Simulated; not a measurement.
## 4 guesses for GdLuN2 and where they end

All numbers below come from an electronic-structure code, DFT PBE, scalar-relativistic, plane waves, PAW. All cells share a 420 eV cutoff and Γ-centred k meshes spaced at most about 0.3 Å⁻¹ (about 0.25 or finer for metals, 2π included). Collinear spin in cells that started with moments and kept them past the coarse steps, no spin elsewhere.

Each guess was relaxed in cell and atoms at zero pressure, within the symmetry of its start. All energies are static (0 K, no zero-point motion). Coordination counts N atoms around Gd and Lu (those within 1.25 times the shortest such distance or 1.15 times the sum of covalent radii).

| guess | made from | start group | V start (Å³/atom) | end group | V end (Å³/atom) | coordination at the end | gap on mesh (eV) | largest moment (μB) | E over the lowest end (meV/atom) |
| --- | --- | --- | --- | --- | --- | --- | --- | --- | --- |
| 1 | NaLaS2 type | P4/mmm | 18.1 | P4/mmm | 14.5 | Gd 6, Lu 6 | 0 | 6.8 | 0 |
| 2 | AlGaCo2 type | P4/mmm | 14.8 | P4/mmm | 13.3 | Gd 8, Lu 8 | 0 | 6.8 | 903 |
| 3 | TaInS2 type | P-6m2 | 16.8 | P-6m2 | 19.5 | Gd 6, Lu 2 | 0 | 6.8 | 782 |
| 4 | LiZrSe2 type | P-3m1 | 17.0 | ? | ? | ? | ? | ? | ? |

Guess 4 as it starts:

```cif
data_structure
_symmetry_space_group_name_H-M 'P-3m1'
_symmetry_Int_Tables_number 164
_cell_length_a 3.5401
_cell_length_b 3.5401
_cell_length_c 6.2808
_cell_angle_alpha 90.000
_cell_angle_beta 90.000
_cell_angle_gamma 120.000
_cell_volume 68.17
loop_
_atom_site_label
_atom_site_type_symbol
_atom_site_symmetry_multiplicity
_atom_site_Wyckoff_symbol
_atom_site_fract_x
_atom_site_fract_y
_atom_site_fract_z
_atom_site_occupancy
Gd1 Gd 1 b 0.00000 0.00000 0.50000 1
Lu1 Lu 1 a 0.00000 0.00000 0.00000 1
N1 N 2 d 0.66667 0.33333 0.74835 1
```

Q: Fill in the missing row: what does this guess relax into, and where does it rank?

A: It ends in space group P-3m1 (No. 164), with a = 3.391 Å, c = 5.972 Å, 14.9 Å³/atom and no gap; its coordination is Gd 6, Lu 6, with moments up to 6.8 μB. It lies 0.33 eV/atom over the lowest end, above guess 1 and below guess 3. Counting N atoms around Gd and Lu, this end and the lowest (guess 1) both have Gd 6, Lu 6.

```
CELL_PARAMETERS angstrom
3.39078 0.00000 0.00000
-1.69539 2.93651 0.00000
0.00000 0.00000 5.97171
ATOMIC_POSITIONS crystal
Gd 0.00000 0.00000 0.50000
Lu 0.00000 0.00000 0.00000
N 0.66667 0.33333 0.75887
N 0.33333 0.66667 0.24113
```

The zero of energy is the elements' standard structures at the same level (N₂ as a molecule); no fitted shifts are applied.

Q: Is the lowest end bound against the elements?

A: Yes: its formation energy is −1.62 eV/atom. It lies below the elements, which doesn't yet make it stable against other compounds or structures.

The 4f shell of Gd is treated without a Hubbard U, which places its levels poorly. Another magnetic order may lie lower. Cells relaxed within their symmetry can be saddle points. A lower structure may well exist outside this small set. Some structure types and database cells were kept out of the candidates from the start, so a known form may be missing.

Run times: 4 of the runs behind this (PBE cell relaxation; inputs of 4 atoms) took 3.7 to 5 min of wall time each, on one thread of Arm Neoverse V2. Launch command: `dft run input.yaml --threads 1 --pin off --max-ram 2560MiB --backend cpu --events-out ev --progress --plain --runs-dir out`. The hosts were shared with other jobs. The program was a development build.
